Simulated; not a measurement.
The calculation used DFT PBE, scalar-relativistic, plane waves, PAW. All cells share a 420 eV cutoff and Γ-centred k meshes spaced at most about 0.3 Å⁻¹ (about 0.25 or finer for metals, 2π included). No spin polarisation.

Each guess is relaxed in cell and atoms at zero pressure, on a coarse mesh first where it starts far from rest and then on a converged one. The steps can't lower the symmetry of the start, but it can rise. Energies are static (0 K, no zero-point motion).

Two unrelaxed guesses for ScSbSe₃:

A.

```cif
data_structure
_symmetry_space_group_name_H-M 'P-6m2'
_symmetry_Int_Tables_number 187
_cell_length_a 5.0383
_cell_length_b 5.0383
_cell_length_c 6.1754
_cell_angle_alpha 90.000
_cell_angle_beta 90.000
_cell_angle_gamma 120.000
_cell_volume 135.76
loop_
_atom_site_label
_atom_site_type_symbol
_atom_site_symmetry_multiplicity
_atom_site_Wyckoff_symbol
_atom_site_fract_x
_atom_site_fract_y
_atom_site_fract_z
_atom_site_occupancy
Sc1 Sc 1 b 0.00000 0.00000 0.50000 1
Sb1 Sb 1 d 0.33333 0.66667 0.50000 1
Se1 Se 2 i 0.66667 0.33333 0.18392 1
Se2 Se 1 a 0.00000 0.00000 0.00000 1
```

B.

```cif
data_structure
_symmetry_space_group_name_H-M 'Pm-3m'
_symmetry_Int_Tables_number 221
_cell_length_a 5.0632
_cell_length_b 5.0632
_cell_length_c 5.0632
_cell_angle_alpha 90.000
_cell_angle_beta 90.000
_cell_angle_gamma 90.000
_cell_volume 129.80
loop_
_atom_site_label
_atom_site_type_symbol
_atom_site_symmetry_multiplicity
_atom_site_Wyckoff_symbol
_atom_site_fract_x
_atom_site_fract_y
_atom_site_fract_z
_atom_site_occupancy
Sc1 Sc 1 b 0.50000 0.50000 0.50000 1
Sb1 Sb 1 a 0.00000 0.00000 0.00000 1
Se1 Se 3 c 0.00000 0.50000 0.50000 1
```

Question: Which guess leads to the lower structure, and by how much?

Answer: B ends lower, by 170 meV/atom. A: P-6m2 at 27.2 Å³/atom → P-6m2 at 25.2 Å³/atom; B: Pm-3m at 26.0 Å³/atom → Pm-3m (cubic perovskite type) at 27.0 Å³/atom. The shortest distance is 2.45 Å (Se–Se) in the end of A and 2.56 Å (Sc–Se) in the end of B. The end of A holds Se–Se pairs (shortest 2.45 Å); in the end of B the shortest Se–Se distance is 3.63 Å. End of A. Conventional cell: a = 5.216 Å, c = 5.341 Å. Sc is surrounded by 2 Se at 2.67 Å, 3 Sb at 3.01 Å and 6 Se at 3.25 Å; around Sb lie 3 Sc at 3.01 Å and 6 Se at 3.25 Å; around Se on a site of symmetry 3m lie 1 Se at 2.45 Å, 1 Se at 2.89 Å, 3 Sb at 3.25 Å and 3 Sc at 3.25 Å; 1 more site not described. End of B. Conventional cell: a = 5.127 Å. Around Sc lie 6 Se at 2.56 Å; Sb has 12 Se at 3.63 Å; around Se lie 2 Sc at 2.56 Å, 4 Sb at 3.63 Å and 8 Se at 3.63 Å.

Ends held by symmetry can be saddle points. Neither end is the lowest form computed: that has space group P4mm (No. 99) and lies 205 meV/atom below the better end. Spin–orbit coupling, which can matter for Sb, is left out. Some types were kept out of the candidates beforehand, so the set may lack a known form.
